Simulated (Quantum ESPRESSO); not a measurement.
Here is a Quantum ESPRESSO 7.5 calculation.

File pw.in:

```
&CONTROL
  calculation = 'scf'
  prefix = 'pwscf'
  outdir = './tmp'
  pseudo_dir = './pseudo'
  tprnfor = .true.
  tstress = .true.
  disk_io = 'nowf'
/
&SYSTEM
  ibrav = 0
  nat = 2
  ntyp = 2
  ecutwfc = 55
  ecutrho = 440
  nbnd = 25
  input_dft = 'pbesol'
  occupations = 'smearing'
  smearing = 'gaussian'
  degauss = 0.00367493
  nspin = 2
  starting_magnetization(1) = 0.0435
  starting_magnetization(2) = 0
  tot_magnetization = 1
/
&ELECTRONS
  conv_thr = 8d-08
  electron_maxstep = 100
  mixing_beta = 0.3
  mixing_ndim = 12
/
ATOMIC_SPECIES
Tm   168.9342 Tm.paw.z_23.atompaw.wentzcovitch.v1.2.upf
S     32.0600 s_pbe_v1.4.uspp.F.UPF
CELL_PARAMETERS angstrom
   0.0000000000    2.8990734000    2.8990734000
   2.8990734000    0.0000000000    2.8990734000
   2.8990734000    2.8990734000    0.0000000000
ATOMIC_POSITIONS crystal
Tm     0.5000000000    0.5000000000    0.5000000000
S      0.0000000000    0.0000000000    0.0000000000
K_POINTS automatic
3 3 3 0 0 0
HUBBARD {ortho-atomic}
U Tm-4f 7.0
```

Potentials or basis: SSSP 1.3 efficiency PBE.

Launch:

```sh
$ OMP_NUM_THREADS=1 pw.x -in pw.in > pw.out
```

Problem. Estimate the pressure.

Solution. -5.0 GPa.

Eigenvalues of the final occupation matrices:
```csv
site,spin,trace,eigenvalues
Tm 1 4f,1,6.94,0.99 0.99 0.99 0.99 0.99 0.99 0.99
Tm 1 4f,2,5.98,0.83 0.83 0.83 0.83 0.83 0.83 0.99
```

Caveat: the k mesh is coarse (spacing up to 0.63 Å⁻¹), so the values aren't converged; the potentials were made for another functional, which shifts forces and pressure; the magnetic or orbital state may not be the lowest; spin-orbit coupling is left out, which moves the levels of the heavy elements; the total moment is fixed, so each spin has its own Fermi level. The state reached can hang on the start; a lower one may exist.

The PBEsol+U single point behind this (2 atoms in its input) took 2.3 min (wall time) on one thread of Arm Neoverse V1. The host was shared, so the time is rough.
